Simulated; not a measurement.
The calculation used DFT PBE, scalar-relativistic, plane waves, PAW. All cells share a 420 eV cutoff and Γ-centred k meshes spaced about 0.3 Å⁻¹ or finer (0.25 for metals, 2π included). No spin polarisation in the final relaxations.

These are static total energies at zero pressure. All come from trial cells, and lower structures may exist.

Problem. Which of these relaxed structures of CdO3 is the lowest in energy?
A.

Space group P4/nmm:1 (No. 129). a = 3.282 Å, b = 3.282 Å, c = 10.834 Å, α = 90.00°, β = 90.00°, γ = 90.00°
| atom | site | symmetry | x | y | z |
| --- | --- | --- | --- | --- | --- |
| Cd | 2c | 4mm | 0.0000 | 0.5000 | 0.8871 |
| O | 2c | 4mm | 0.5000 | 0.0000 | 0.4439 |
| O | 2c | 4mm | 0.5000 | 0.0000 | 0.5562 |
| O | 2c | 4mm | 0.5000 | 0.0000 | 0.8894 |

B.

Space group P2_1/m (No. 11). a = 4.349 Å, b = 3.857 Å, c = 7.645 Å, α = 90.00°, β = 104.25°, γ = 90.00°
| atom | site | symmetry | x | y | z |
| --- | --- | --- | --- | --- | --- |
| Cd | 2e | m | 0.7065 | 0.7500 | 0.4024 |
| O | 2e | m | 0.5257 | 0.2500 | 0.1163 |
| O | 2e | m | 0.2913 | 0.2500 | 0.9868 |
| O | 2e | m | 0.2225 | 0.7500 | 0.4392 |

Solution. A. It has space group P4/nmm (No. 129); the next, B, with space group P2_1/m (No. 11), lies 31 meV/atom higher. Counting O atoms around Cd (those within 1.25 times the shortest such distance or 1.15 times the sum of covalent radii), the lowest has Cd 5 and the next has Cd 4. The lowest and the next both hold O–O pairs.

Weakly bound directions are ill-defined at this level, which has no dispersion term (P4/nmm, P2_1/m), and this can change margins and order among such cells. The zero gap of P4/nmm may come from the functional, which often closes small gaps, or the cell may be a true semimetal. The P4/nmm cell has imaginary phonons, to 489i cm⁻¹ on its k mesh, which in a cell without a gap can be an artefact. Without a clear test, and held by symmetry: P2_1/m. Some structure types and database cells were kept out of the candidates from the start, so a known form may be missing.

Run times: 4 of the runs behind this (inputs of 8 atoms; 1 unconverged or failed) lasted 56 s to 6.9 min of wall time each, on one thread of Intel Xeon Platinum 8259CL (Skylake/Cascade Lake). Launch command: `dft run input.yaml --threads 1 --pin off --max-ram 2560MiB --backend cpu --events-out ev --progress --plain --runs-dir out`. The hosts were shared, and the program was a development build.
